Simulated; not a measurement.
Method: DFT PBE, scalar-relativistic, plane waves, PAW. All cells share a 420 eV cutoff and Γ-centred k meshes spaced at most about 0.3 Å⁻¹ (2π included). No spin polarisation.

All energies are static (0 K, no zero-point motion).

Compare these two cells of ZnCd5Te6, each relaxed at this level.

A.

```
CELL_PARAMETERS angstrom
4.62591 0.00000 0.00000
-2.31296 4.00616 0.00000
0.00000 0.00000 22.73012
ATOMIC_POSITIONS crystal
Zn 0.33333 0.66667 0.33297
Cd 0.00000 0.00000 0.00326
Cd 0.33333 0.66667 0.83369
Cd 0.66667 0.33333 0.66410
Cd 0.00000 0.00000 0.49453
Cd 0.66667 0.33333 0.17301
Te 0.33333 0.66667 0.95943
Te 0.66667 0.33333 0.78985
Te 0.00000 0.00000 0.62026
Te 0.33333 0.66667 0.45085
Te 0.66667 0.33333 0.29904
Te 0.00000 0.00000 0.12900
```

B.

```
CELL_PARAMETERS angstrom
4.62222 0.00000 0.00000
0.00000 4.62222 0.00000
0.00000 0.00000 19.69005
ATOMIC_POSITIONS crystal
Zn 0.50000 0.50000 0.00000
Cd 0.00000 0.00000 0.84125
Cd 0.00000 0.00000 0.15875
Cd 0.50000 0.50000 0.32938
Cd 0.00000 0.00000 0.50000
Cd 0.50000 0.50000 0.67062
Te 0.50000 0.00000 0.07305
Te 0.00000 0.50000 0.24405
Te 0.50000 0.00000 0.41469
Te 0.00000 0.50000 0.58531
Te 0.50000 0.00000 0.75595
Te 0.00000 0.50000 0.92695
```

**Question.** Which placement of the atoms is lower in energy, and by how much?

**Answer.** They are level within the accuracy (3 meV/atom apart, with B the lower in these runs). The two share one framework of sites and differ in which element sits where. A has Zn and Cd ordered on zinc blende sites, space group P3m1 (No. 156), 35.1 Å³/atom and a gap of 0.57 eV on its mesh; B has Zn and Cd ordered on zinc blende sites, space group P-4m2 (No. 115), 35.1 Å³/atom and a gap of 0.62 eV. Counting Te atoms around Cd and Zn (those within 1.25 times the shortest such distance or 1.15 times the sum of covalent radii, 1.27 where that leaves under three), A and B both have Zn 4, Cd 4. Both come from invented guesses.

These runs have no spin–orbit coupling, which can matter for Te. Kohn–Sham gaps at this level usually fall short of measured ones. The missing spin–orbit coupling can work the other way here. Cells relaxed within their symmetry can be saddle points.
